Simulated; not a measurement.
## Trial structures of Cs₃Rb₃B: starts and ends

The calculation used DFT PBE, scalar-relativistic, plane waves, PAW. All cells share a 420 eV cutoff and Γ-centred k meshes spaced about 0.3 Å⁻¹ or finer (0.25 for metals, 2π included). No spin polarisation in the final relaxations.

Each guess was relaxed in cell and atoms at zero pressure, within the symmetry of its start. Temperature and zero-point effects are left out. Coordination counts Cs or Rb atoms around B (for each partner element, those within 1.25 times its shortest distance or 1.15 times the sum of covalent radii, where it is the nearest in units of that sum or under 1.3; a plus sign parts groups by distance over the sum of covalent radii).

| guess | made from | start group | V start (Å³/atom) | end group | V end (Å³/atom) | coordination at the end | gap on mesh (eV) | E over the lowest end (meV/atom) |
| --- | --- | --- | --- | --- | --- | --- | --- | --- |
| 1 | random cell | R32 | 40.3 | R32 | 80.1 | B 3 | 0 | 59 |
| 2 | Tl3AsS3 type | R3m | 42.3 | R3m | 79.7 | B 6 | 0 | 0 |
| 3 | random cell | P-1 | 42.4 | C2/m | 79.7 | B 2+4 | 0 | 97 |
| 4 | random cell | R-3m | 48.2 | ? | ? | ? | ? | ? |
| 5 | random cell | P31m | 47.6 | P31m | 84.0 | B 4 | 0 | 53 |

Guess 4 as it starts:

```xyz
7
Lattice="3.8237 2.2076 6.6568 -3.8237 2.2076 6.6568 0.0000 -4.4152 6.6568" Properties=species:S:1:pos:R:3 pbc="T T T"
Cs    0.0000    2.2076    6.6568
Cs   -1.9118   -1.1038    6.6568
Cs    1.9118   -1.1038    6.6568
Rb    0.0000    0.0000   17.3265
Rb    0.0000    0.0000    2.6439
Rb    0.0000    0.0000    9.9852
B     0.0000    0.0000    0.0000
```

Task: Predict the end of this guess and its energy over the lowest end.

Result: It ends in space group R-3m (No. 166), with a = 8.582 Å, c = 25.911 Å, 78.7 Å³/atom and no gap. It lies 98 meV/atom over the lowest end, within the noise of guess 3 and so the highest of the set. Counting Cs or Rb atoms around B, this end has B 2 and the lowest (guess 2) has B 6.

```cif
data_structure
_symmetry_space_group_name_H-M 'P 1'
_symmetry_Int_Tables_number 1
_cell_length_a 9.9574
_cell_length_b 9.9574
_cell_length_c 9.9574
_cell_angle_alpha 51.055
_cell_angle_beta 51.055
_cell_angle_gamma 51.055
_cell_volume 550.91
loop_
_atom_site_label
_atom_site_type_symbol
_atom_site_fract_x
_atom_site_fract_y
_atom_site_fract_z
_atom_site_occupancy
Cs1 Cs 0.50000 0.50000 0.00000 1
Cs2 Cs 0.00000 0.50000 0.50000 1
Cs3 Cs 0.50000 0.00000 0.50000 1
Rb1 Rb 0.87744 0.87744 0.87744 1
Rb2 Rb 0.12256 0.12256 0.12256 1
Rb3 Rb 0.50000 0.50000 0.50000 1
B1 B 0.00000 0.00000 0.00000 1
```

Energies over the elements count from the elements' standard structures at the same level, with no fitted energy shifts.

Task: Is the lowest end bound against the elements?

Result: No: its formation energy is +0.55 eV/atom. A positive value: parting into the elements would lower its energy.

For metals, differences of a few meV/atom aren't resolved. A magnetic state wasn't ruled out in cells without spin, among them R3m, P31m, R32, C2/m, R-3m. With atoms moved at random, R32 (by 99 meV/atom) fell into a lower structure. Without a clear test, and held by symmetry: R3m, P31m, C2/m and R-3m. A lower structure may well exist outside this small set. Some types were kept out of the candidates beforehand, so the set may lack a known form.

Cost: 10 of the runs behind this (PBE cell relaxation; inputs of 7 atoms) took 53 s to 5.8 min of wall time each (median 2.4 min), on one thread of Arm Neoverse V1. Launch command: `dft run input.yaml --threads 1 --pin off --max-ram 2560MiB --backend cpu --events-out ev --progress --plain --runs-dir out`. The hosts were shared, and the program was a development build.
